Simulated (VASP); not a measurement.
A run of VASP 6.6.1 is set up as follows.

File INCAR:

```
SYSTEM = PbSe
ALGO = Fast ; DIPOL = 0.5 0.5 0.500
EDIFF = 1E-7 ; ENCUT = 520
GGA = PE ; IDIPOL = 3
ISIF = 2 ; ISMEAR = 0
IVDW = 12 ; KPAR = 4
LASPH = .True. ; LCHARG = .True.
LDIPOL = .True. ; LREAL = .False.
LVACPOTAV = .True. ; LVHAR = .True.
LWAVE = .False. ; NELM = 100
PREC = Accurate ; SIGMA = 0.03
```

File KPOINTS:

```
k-points
0
Gamma
  6 6 1
  0 0 0
```

The input POSCAR:

```
PbSe                                    
1.0
    4.3378172600      0.0000000000      0.0000000000
    0.0000000000      4.3378172600      0.0000000000
    0.0000000000      0.0000000000     29.3365000000
  Pb              Se            
     6     6
Direct
     1.0000000000000000    0.0000000000000000    0.2422603470694511
     0.5000000000000000    0.5000000000000000    0.3399141235532469
     0.0000000000000000    0.0000000000000000    0.4492828676952050
     0.5000000000000000    0.5000000000000000    0.5507171323047949
     0.0000000000000000    1.0000000000000000    0.6600858764467531
     0.5000000000000000    0.5000000000000000    0.7577396529305490
     0.5000000000000000    0.5000000000000000    0.2400335160234686
     0.0000000000000000    1.0000000000000000    0.3410281449485980
     0.5000000000000000    0.5000000000000000    0.4486792388643551
     0.0000000000000000    0.0000000000000000    0.5513207611356448
     0.5000000000000000    0.5000000000000000    0.6589718550514021
     0.0000000000000000    0.0000000000000000    0.7599664839765313
```

Potentials or basis: VASP PAW PBE potentials, release 64 (Pb_d, Se).

Run with:

```bash
$ cat potpaw_PBE.64/Pb_d/POTCAR potpaw_PBE.64/Se/POTCAR > POTCAR
$ mpirun -np 4 vasp_std > vasp.out
```

What does it give for the dispersion energy per atom?

-0.321 eV.

Estimate the ionisation potential of the upper face.

4.49 eV.

What does it give for the band gap on the k mesh?

0.88 eV, direct.

Estimate the largest force.

0.010 eV/Å.

Forces on the atoms (eV/Å):
```
Pb   0.000  0.000  0.000
Pb   0.000  0.000  0.010
Pb   0.000  0.000  0.004
Pb   0.000  0.000 -0.004
Pb   0.000  0.000 -0.010
Pb   0.000  0.000  0.000
Se   0.000  0.000 -0.004
Se   0.000  0.000  0.010
Se   0.000  0.000  0.003
Se   0.000  0.000 -0.003
Se   0.000  0.000 -0.010
Se   0.000  0.000  0.004
```

Caveat: spin-orbit coupling is left out, which as a rule narrows the gap of such compounds by several tenths of an eV.

The VASP run behind this needed 2.4 min (wall time) on 4 MPI ranks of AMD EPYC 9R45 (Zen 5). The host was shared, so the time is rough.
